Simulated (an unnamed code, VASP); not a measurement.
**Si: VASP beside the unnamed code**

```xyz
1
Lattice="-1.5541 1.5541 1.5541 1.5541 -1.5541 1.5541 1.5541 1.5541 -1.5541" Properties=species:S:1:pos:R:3 pbc="T T T"
Si    0.0000    0.0000    0.0000
```

The cell was built by a generator and needn't be a form met in nature.

Alike in both runs: task relaxation of cell and atoms; functional RPBE; k mesh 14 × 14 × 14; occupations fermi-dirac, width 0.1 eV; no spin polarisation.

|  | VASP | unnamed code |
| --- | --- | --- |
| version | VASP 6.6.1 | unnamed code |
| potentials or method | VASP PAW PBE potentials, release 64 (Si) | plane waves (420 eV) with PAW, scalar-relativistic |
| plane-wave cutoff (eV) | 600 | 420 |
| valence electrons in the cell | 4 | 4 |

```csv
,VASP,unnamed code,unnamed code less VASP
relaxed volume (Å³/atom),14.73,14.80,+0.062
relaxed cell length with the largest relative difference (Å),2.675,2.679,+0.0038
energy change over the relaxation (meV/atom),-1,-1,+0.6
```

Caveats: the PAW data sets were made with another functional, which shifts forces and pressure a little (VASP).

Time and hardware:

- unnamed code: 0.92 s of wall time on 2 threads of an AMD EPYC 9R45 (Zen 5).

Each time is that of a single run on a shared host, so it is rough. The unnamed code's time covers its whole relaxation, of 4 steps. The unnamed code was a development build.
